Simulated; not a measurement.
**How an unstable ScMo3 structure lowers its energy**

All numbers below come from DFT PBE, scalar-relativistic, plane waves, PAW. All cells share a 420 eV cutoff and Γ-centred k meshes spaced at most 0.3 Å⁻¹ (0.19 for metals, 2π included).

The start was the Cu3Au (L1_2) type (Pm-3m, No. 221), relaxed within its symmetry. A cell of 8 atoms (2 times the primitive one) was then disturbed at random, relaxed without symmetry and relaxed once more on a fine mesh. For metals, differences of a few meV/atom aren't resolved.

Before:

```
Sc Mo
1.0
     4.09493    0.00000    0.00000
     0.00000    4.09493    0.00000
     0.00000    0.00000    4.09493
Sc Mo
1 3
Direct
  0.00000 0.00000 0.00000
  0.00000 0.50000 0.50000
  0.50000 0.00000 0.50000
  0.50000 0.50000 0.00000
```

After:

```
Sc Mo
1.0
     4.57499    0.00000    0.00000
     0.00000    4.57499    0.00000
     0.00000    0.00000    3.17326
Sc Mo
1 3
Direct
  0.00000 0.00000 0.00000
  0.00000 0.50000 0.50000
  0.50000 0.50000 0.00000
  0.50000 0.00000 0.50000
```

**Question.** Is this a distortion of the same structure or a reconstruction, and what lowers the energy?

**Answer.** A distortion: the Sc–Mo network is kept, and Pm-3m (No. 221) becomes P4/mmm (No. 123). Sc–Sc bonds form, at 3.17 Å where the closest pair was 4.09 Å apart; each Mo has on average 10 Mo contacts in place of 8, longer on average (2.90 → 2.98 Å).

**Question.** What does it gain?

**Answer.** 321 meV/atom, with the volume going from 17.17 to 16.60 Å³/atom. Against the elements the energy goes from 0.49 to 0.17 eV/atom, so the compound stays hypothetical.

Cost: 4 runs of about 19 core-minutes in all, on Arm Neoverse V1 (shared hosts).